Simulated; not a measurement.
This input for scheelite-structured LuPO₄ was spoiled on purpose:

```yaml
crystal:
  lattice:
    - [-2.4018658054, 2.4018658054, 5.5803127363]
    - [2.4018658054, -2.4018658054, 5.5803127363]
    - [2.4018658054, 2.4018658054, -5.5803127363]
  atoms:
    - { symbol: P, position: [0.25, 0.75, 0.5] }
    - { symbol: P, position: [0.5, 0.5, 8.673617379884e-18] }
    - { symbol: Lu, position: [0.75, 0.25, 0.5] }
    - { symbol: Lu, position: [0.0, 0.0, 8.673617379884e-18] }
    - { symbol: O, position: [0.080085051375, 0.953953388075, 0.3861244280625] }
    - { symbol: O, position: [0.5678289600125, 0.6939606233125, 0.6138755719375] }
    - { symbol: O, position: [0.703953388075, 0.8178289600125, 0.3738683367] }
    - { symbol: O, position: [0.4439606233125, 0.330085051375, 0.6261316633] }
    - { symbol: O, position: [0.669914948625, 0.296046611925, 0.1138755719375] }
    - { symbol: O, position: [0.1821710399875, 0.5560393766875, 0.8861244280625] }
    - { symbol: O, position: [0.046046611925, 0.4321710399875, 0.1261316633] }
    - { symbol: O, position: [0.3060393766875, 0.919914948625, 0.8738683367] }
basis:
  ecutwfc: 420
  ecutrho_ratio: 4
kpoints:
  mp_grid: { grid: [8, 8, 8] }
hamiltonian:
  xc: pbe
scf:
  occupations: { method: gaussian, width: 0.05 }
  max_iter: 2
output:
  forces: true
  stress: true
```

Launched as:
```sh
dft run input.yaml --threads 4 --pin off --max-ram 8192MiB --backend cpu --events-out ev --progress --plain --runs-dir out
```

Q: What is wrong with it?

A: Too few SCF iterations. Against the sound input: scf.max_iter: 2.

What the program printed:

SCF trace (energy estimate counted from the last row):
```tsv
iteration	ΔE (eV)	density residual (eV)
1	8.0e-04	4.20e-3
2	0.000	6.87e-4
```

```
Error: did not converge after 2 iterations: dr2 = 6.87e-4 (threshold 1.29e-7), under the density mixer `msr1`, which `scf.mixing.algorithm: auto` chose by the deck's other keys (type `scf.mixing.algorithm: msr1` to keep it); raise `scf.max_iter`, which need not help a stalled SCF, or adjust the mixing (`scf.mixing`) or, under a smearing, its width (`scf.occupations.width`, in either direction: another width is another result); this SCF holds its density and magnetisation to the symmetry operations that it keeps, and cannot end on a state that breaks one of them: if the state sought breaks one, re-run with `crystal.symmetry.detect: false`, without `crystal.symmetry.time_reversal: true`, on a non-collinear deck whose state breaks time reversal, with `crystal.symmetry.time_reversal: false` beside it (there exact exchange or a DFT+U term alone can polarise the run; a magnetic state wants starting …
```

The run ended without convergence. Cost: 5.4 s on 4 threads of Intel(R) Xeon(R) Platinum 8259CL CPU @ 2.50GHz (Skylake/Cascade Lake) (shared host), peak memory 0.88 GiB. The run before the change (PBE, 420 eV, 8×8×8 mesh) gave:

| run | P (GPa) | gap on the mesh (eV) | cell moment (μB) | largest force component (eV/Å) |
| --- | --- | --- | --- | --- |
| sound | 0.0 | 5.81 | – | 0.004 |

The compound is reported in the structure type of the start.

Of that run: Semilocal functionals underestimate band gaps, commonly by a third or more.
